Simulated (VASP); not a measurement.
Write the native input for VASP 6.6.1 that does the following.

* Task: single point
* Functional: PBEsol
* Potentials or basis: VASP PAW PBE potentials, release 64 (Sn_d, S)
* Cutoff: 520 eV
* k mesh: 6 × 6 × 6
* Occupations: gaussian, width 0.05 eV
* Spin: no spin polarisation
* Dipole correction: no
* Further INCAR settings: ALGO = Fast; EDIFF = 1e-07; NBANDS = 17

The structure of SnS lies in POSCAR:

```
SnS
1.0
    0.0000000000      2.8525050222      2.8525050222
    2.8525050222      0.0000000000      2.8525050222
    2.8525050222      2.8525050222      0.0000000000
Sn S
1 1
Direct
    0.0000000000      0.0000000000      0.0000000000
    0.5000000000      0.5000000000      0.5000000000
```

Measurements of this composition are mostly on another form, of space group No. 62.

One way to write it, as run:

INCAR

```
PREC     = Accurate       # precision mode
ENCUT    = 520            # plane-wave cutoff, eV
EDIFF    = 1E-7           # SCF threshold, eV
ISMEAR   = 0              # smearing method
SIGMA    = 0.05           # smearing width, eV
LREAL    = F              # projectors in reciprocal space
LASPH    = T              # aspherical terms in the spheres
NELM     = 100            # most SCF steps
ALGO     = Fast           # electronic algorithm
ISIF     = 2              # what is computed and relaxed
LWAVE    = F              # write WAVECAR
LCHARG   = F              # write CHGCAR
GGA      = PS             # functional
NBANDS   = 17             # bands
```

KPOINTS

```
Automatic mesh
0
Gamma
  6 6 6
```

Potentials or basis: VASP PAW PBE potentials, release 64 (Sn_d, S).

The run is started by

```console
$ cat potpaw_PBE.64/Sn_d/POTCAR potpaw_PBE.64/S/POTCAR > POTCAR
$ mpirun -np 1 vasp_std > vasp.out
```

Results of the run:

```
Pressure               : 0.7 GPa
Band gap on the k mesh : 0.97 eV, direct
```

Caveat: the PAW data sets were made with another functional, which shifts forces and pressure a little; spin-orbit coupling is left out, which moves the levels of the heavy elements.

It took 10 s on 1 thread of AMD EPYC 9R45 (Zen 5) (shared host), peak memory 0.14 GiB.
